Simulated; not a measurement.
Method: DFT PBE+D3(BJ), scalar-relativistic, plane waves, PAW. All cells share a 420 eV cutoff and Γ-centred k meshes spaced at most about 0.3 Å⁻¹ (about 0.25 or finer for metals, 2π included). No spin polarisation.

All energies are static (0 K, no zero-point motion).

Compare these two cells of HC2, each relaxed at this level.

1.

```yaml
crystal:
  lattice:
    - [5.96419, 0.00000, 0.00000]
    - [0.00000, 5.96419, 0.00000]
    - [0.00000, 0.00000, 1.26934]
  atoms:
    - { symbol: H, position: [0.00000, 0.00000, 0.50000] }
    - { symbol: C, position: [0.50000, 0.00000, 0.00000] }
    - { symbol: C, position: [0.00000, 0.50000, 0.00000] }
```

2.

```yaml
crystal:
  lattice:
    - [2.43821, 0.00000, 0.00000]
    - [-1.21911, 2.11155, 0.00000]
    - [0.00000, 0.00000, 5.97509]
  atoms:
    - { symbol: H, position: [0.00000, 0.00000, 0.00000] }
    - { symbol: C, position: [0.33333, 0.66667, 0.50000] }
    - { symbol: C, position: [0.66667, 0.33333, 0.50000] }
```

Task: Which form is favoured at zero pressure, and by what margin per atom?

Result: Cell 2 is lower, by 170 meV/atom. Cell 1 has space group P4/mmm (No. 123), 15.1 Å³/atom and no gap on its mesh; cell 2 has space group P6/mmm (No. 191), 10.3 Å³/atom and no gap. Counting C atoms around H (those within 1.25 times the shortest such distance or 1.15 times the sum of covalent radii, 1.27 where that leaves under three; a plus sign parts nearer from farther groups; the shortest distance is added where it exceeds 1.18 times the sum of covalent radii), cell 1 has H 8+8 from 3.0 Å and cell 2 has H 12+12 from 3.3 Å. Cell 1 holds C–C chains (shortest 1.27 Å); cell 2 holds C–C nets (shortest 1.41 Å). Even the lower one lies +0.75 eV/atom against the reference forms of the elements (uncorrected), so neither is stable at this level. In cell 1, H is surrounded by 2 H at 1.27 Å (long against the sum of covalent radii); C is surrounded by 2 C at 1.27 Å. In cell 2, H is surrounded by 6 H at 2.44 Å (long against the sum of covalent radii); C has 3 C at 1.41 Å. Both come from invented guesses.

In P4/mmm, P6/mmm an odd number of electrons in the primitive cell allows no gap without spin; a larger cell or a magnetic state could open one. H stands nearly free of neighbours here, and without spin polarisation the energy of such atoms comes out too high. With hydrogen, zero-point motion can shift such differences by 10 meV/atom or more. Cells relaxed within their symmetry can be saddle points.
